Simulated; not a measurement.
# CsICl2: the cost of one run

Computed with an electronic-structure code (DFT PBE, scalar-relativistic, plane waves, PAW, unless a step's input says otherwise).

2 further runs of the same task are left out: 2 that didn't finish.

### Step 1. The starting structure

The structure is trigonal, space group R-3m (No. 166). Conventional cell: a = 6.542 Å, b = 6.542 Å, c = 12.669 Å, α = 90.00°, β = 90.00°, γ = 120.00°. Cs (site symmetry -3m) is surrounded by 8 Cl at 3.76 to 3.81 Å. Around I (site symmetry -3m) lie 2 Cl at 2.57 Å. Cl (site symmetry 3m) has 1 I at 2.57 Å as nearest neighbours.

As a file:

```xyz
4
Lattice="3.2712 1.8886 4.2231 -3.2712 1.8886 4.2231 0.0000 -3.7773 4.2231" Properties=species:S:1:pos:R:3 pbc="T T T"
Cs    0.0000    0.0000    0.0000
I     0.0000    0.0000    6.3347
Cl    0.0000    0.0000    3.7614
Cl    0.0000    0.0000    8.9080
```

It is the result of an earlier relaxation at this level (volume 39.14 Å³/atom; gap on the mesh: 2.28 eV).

### Step 2. The cell as listed, for comparison

The input, input.yaml:

```yaml
crystal:
  lattice:
    - [3.1630293283, 1.8261758342, 4.0706618984]
    - [-3.1630293283, 1.8261758342, 4.0706618984]
    - [0.0, -3.6523516684, 4.0706618984]
  atoms:
    - { symbol: Cs, position: [0.0, 0.0, 0.0] }
    - { symbol: I, position: [0.5, 0.5, 0.5] }
    - { symbol: Cl, position: [0.2913, 0.2913, 0.2913] }
    - { symbol: Cl, position: [0.7087, 0.7087, 0.7087] }
basis:
  ecutwfc: 420
kpoints:
  mp_grid: { grid: [6, 6, 6] }
hamiltonian:
  xc: pbe
scf:
  occupations: { method: gaussian, width: 0.02 }
output:
  forces: true
  stress: true
  eigenvalues: true
  populations: true
```

Started as:

```sh
$ dft run input.yaml --threads 1 --pin off --max-ram 2560MiB --backend cpu --events-out ev --progress --plain --runs-dir out
```

**Question.** How long does this run take on 1 thread of Intel Xeon 6975P-C (Granite Rapids), shared host, and how much memory does it need?

About 4.4 s, with a peak of 0.56 GiB.
